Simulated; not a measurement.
**Order or clustering in the alloy of ZnSe and BeSe, share of BeSe 0.625**

Calculated with an electronic-structure code (density functional theory, PAW, plane waves); no spin–orbit coupling unless a column names it. Zincblende supercells of 64 atoms, Zn12Be20Se32, each with another arrangement on the 32 mixed sites. Volume and atoms (shape held) were relaxed with PBEsol at the single k point (¼, ¼, ¼) without its symmetry partners; HSE06 is a single point at the single k point (¼, ¼, ¼) without its symmetry partners. A random alloy has 0.469 of its neighbour pairs on the mixed sites unlike.

| cell | made as | unlike share, first neighbours | second neighbours |
| --- | --- | --- | --- |
| A | quasirandom | 0.469 | 0.667 |
| B | random | 0.469 | 0.542 |
| C | clustered | 0.354 | 0.417 |
| D | random | 0.500 | 0.458 |
| E | unlike neighbours preferred | 0.583 | 0.333 |

Task: Which arrangement is likely lowest, and does the alloy prefer like or unlike neighbours?

Result: PBEsol: E; HSE06: E.

| cell | PBEsol (meV per atom above the lowest) | HSE06 (meV per atom above the lowest) | volume per atom (Å³) |
| --- | --- | --- | --- |
| A | 14.8 | 17.3 | 18.84 |
| B | 10.7 | 12.3 | 18.82 |
| C | 13.7 | 15.6 | 18.85 |
| D | 9.5 | 11.0 | 18.82 |
| E | 0.0 | 0.0 | 18.76 |

By PBEsol the spread is 0.95 eV for the cell, 79 meV per atom of the rarer kind; kT is 26 meV at 300 K and 86 meV at 1000 K. No preference is resolved: the energy doesn't follow the share of unlike first neighbours alone.

One sample of each arrangement in one small cell. Such cells bear on short-range order within one coherent crystal, not on whether the alloy separates into two; ordered cells could also gain by a change of shape or angles that was held.

Time and hardware: 10 timed runs behind this (inputs of 64 atoms) took 5.6 to 40 s of wall time each (median 18 s), on one NVIDIA GB200 or GB300 GPU, with 8 threads of Arm Neoverse V2. Launch command of the longest: `dft run in.yaml --threads 8 --pin off --max-ram 118750MiB --runs-dir r --events-out ev --progress --plain --backend cuda --devices 0,`. The hosts were shared, and the program was a development build.
